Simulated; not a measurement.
# RuN: the change of pressure and energy less free atoms with volume scale

All results are calculated. Periodic Kohn-Sham DFT of a crystal at fixed atoms, scaled to volume_scale times the given cell; pressure positive in compression, energy less spherical unpolarised free atoms, largest_vzz the field gradient of largest size among the nuclei.

The cell before it is scaled or strained (space group F-43m, No. 216):
```
RuN
1.0
      0.0000     2.2736     2.2736
      2.2736     0.0000     2.2736
      2.2736     2.2736     0.0000
Ru N
1 1
Direct
  0.00000 0.00000 0.00000
  0.25000 0.25000 0.25000
```

Settings of every row: method all-electron LAPW; functional PBE; relativity scalar; k mesh 14x14x14; filling fermi-dirac; smearing width 0.08 eV; basis error target 1 meV/atom; nucleus gaussian.

Atom start moment: 0 on all atoms.

Limits: the cell comes from a prototype or a list of computed structures and needn't be the stable phase.

```csv
row,volume scale,V (Å³/atom),pressure (GPa),energy less free atoms (eV/atom)
1,0.96,11.283,11.749,-8.5455
2,0.98,11.518,5.54,-8.5581
3,1,11.752,-0.009,-8.5621
4,1.02,11.988,?,?
5,1.04,12.223,-9.4,-8.5478
```

Question: what pressure and energy less free atoms should row 4 give?

Worked fit of pressure. Take u = (V_r/V)^(2/3) − 1 with V_r = 11.635 Å³ an atom, which is twice the finite (Eulerian) strain; such expansions in the strain, on which the Birch-Murnaghan equation of state is built, carry the rest volume and the bulk modulus. The shown rows have u = 0.02069, 0.00676, -0.00665, -0.03233. Least squares give pressure = 2.6879 + 413.011 × u + 1209.42 × u² GPa; a straight line predicts inner rows, each left out in turn, worse (root mean square 0.53 against 0.0099 GPa). The rows lie off it by -0.002, 0.005, -0.004, 0.001 (root mean square 0.0034 GPa). The pressure vanishes at u = -0.0066, or V = 11.75 Å³ an atom, and there the bulk modulus at fixed shape and fractions is B = −V dP/dV = (2/3)(1 + u) dP/du = 263 GPa. The withheld row has u = -0.01973, so the fit gives 2.6879 + 413.011 × (-0.01973) + 1209.42 × (-0.01973)² = -4.990 GPa.

The calculation gave -4.969 GPa. The fit lies 0.021 GPa (0.099 % of the column's range) below it; its largest miss of a shown row is 0.005 GPa.

Worked fit of energy less free atoms. Take u = (V_r/V)^(2/3) − 1 with V_r = 11.635 Å³ an atom, which is twice the finite (Eulerian) strain; such expansions in the strain, on which the Birch-Murnaghan equation of state is built, carry the rest volume and the bulk modulus. The shown rows have u = 0.02069, 0.00676, -0.00665, -0.03233. Least squares give energy less free atoms = −8.5611 + 0.299 × u + 21.977 × u² eV/atom; a straight line predicts inner rows, each left out in turn, worse (root mean square 0.0096 against 4.7e-05 eV/atom). All shown rows lie on it to the printed digit. Its lowest point lies at u = -0.0068, or V = 11.75 Å³ an atom, and the curvature there gives the bulk modulus at fixed shape and fractions, B = (4/9)(1 + u)² E″(u)/V = 263 GPa. The withheld row has u = -0.01973, so the fit gives −8.5611 + 0.299 × (-0.01973) + 21.977 × (-0.01973)² = -8.5584 eV/atom.

The calculation gave -8.5584 eV/atom. The fit meets it to the printed digit.

Cost: 5 timed runs behind this (inputs of 2 atoms) took 42 to 50 s of wall time each (median 43 s), on one thread of Arm Neoverse V1. Launch command: `dft run input.yaml --threads 1 --pin off --max-ram 2048MiB --backend cpu --events-out ev --progress --plain --runs-dir out`. The hosts were shared, so the times are rough. The program was a development build.
